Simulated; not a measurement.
**Calculated 17O NMR of the central transition for SiO2**

Cell: a structure deposited in the COD whose atoms were relaxed with PBE, the cell held.

```cif
data_SiO2
_symmetry_space_group_name_H-M 'P3_121'
_symmetry_Int_Tables_number 152
_cell_length_a 4.7750
_cell_length_b 4.7750
_cell_length_c 5.3046
_cell_angle_alpha 90.000
_cell_angle_beta 90.000
_cell_angle_gamma 120.000
loop_
_atom_site_label
_atom_site_type_symbol
_atom_site_symmetry_multiplicity
_atom_site_Wyckoff_symbol
_atom_site_fract_x
_atom_site_fract_y
_atom_site_fract_z
Si Si 3 b 0.4551 0.0000 0.8333
O O 6 c 0.4031 0.2910 0.7335
```

One atom of each set is listed.

All values are calculated (DFT, r2SCAN, plane waves and PAW, scalar-relativistic, 500 eV cutoff, Γ-centred 7×7×6 k-points, Fermi–Dirac smearing 0.02 eV), not measured.

17O has I = 5/2 and Q = -25.58 mb (Pyykkö 2018); at 14.1 T its Larmor frequency is ν₀ = 81.4 MHz. Only the quadrupole interaction is simulated: positions count from each site's isotropic chemical shift, and J coupling is left out, as are shift anisotropy and dipolar coupling, which fast spinning averages.

(1) Simulate the second-order pattern (fast magic-angle spinning, Gaussian broadening 0.3 kHz) of site O (2 Si at 1.62–1.63 Å, angle 135°).

Results:

(1) The calculation gives C_Q = -5.33 MHz and η = 0.34, so ν_Q = 0.799 MHz and the centre of gravity lies at -26.7 ppm (-2.17 kHz).

offset (kHz), height and a bar:
```
   -5.554          0 
   -5.315          5 #
   -5.075          9 ###
   -4.836         10 ###
   -4.596         10 ###
   -4.357         10 ###
   -4.117         13 ####
   -3.878         28 ########
   -3.638         43 #############
   -3.399         53 ################
   -3.159         78 #######################
   -2.920         98 #############################
   -2.680         81 ########################
   -2.441         72 #####################
   -2.201         70 #####################
   -1.962         72 ######################
   -1.722         80 ########################
   -1.483         99 ##############################
   -1.243        100 ##############################
   -1.004         77 #######################
   -0.764         65 ###################
   -0.525         54 ################
   -0.285         22 #######
   -0.046          1
```

At O V_zz runs parallel to the line that joins its two neighbours (within 1°).

The largest force is 0.3 eV/Å, so the atoms aren't at the calculated equilibrium and relaxing them would move these values. The cell is 7 % smaller than that of α-quartz at ambient conditions, so the entry probably stands for a crystal under pressure.

Run time: the run behind this (9 atoms in its input) needed 6.2 s (wall time) on 4 threads of Intel Xeon Platinum 8488C (Sapphire Rapids), with a peak memory of 0.68 GiB. Command: `dft run input.yaml --threads 4 --pin off --max-ram 8192MiB --backend cpu --events-out ev --progress --plain --runs-dir out`. The host was shared, and the program was a development build.
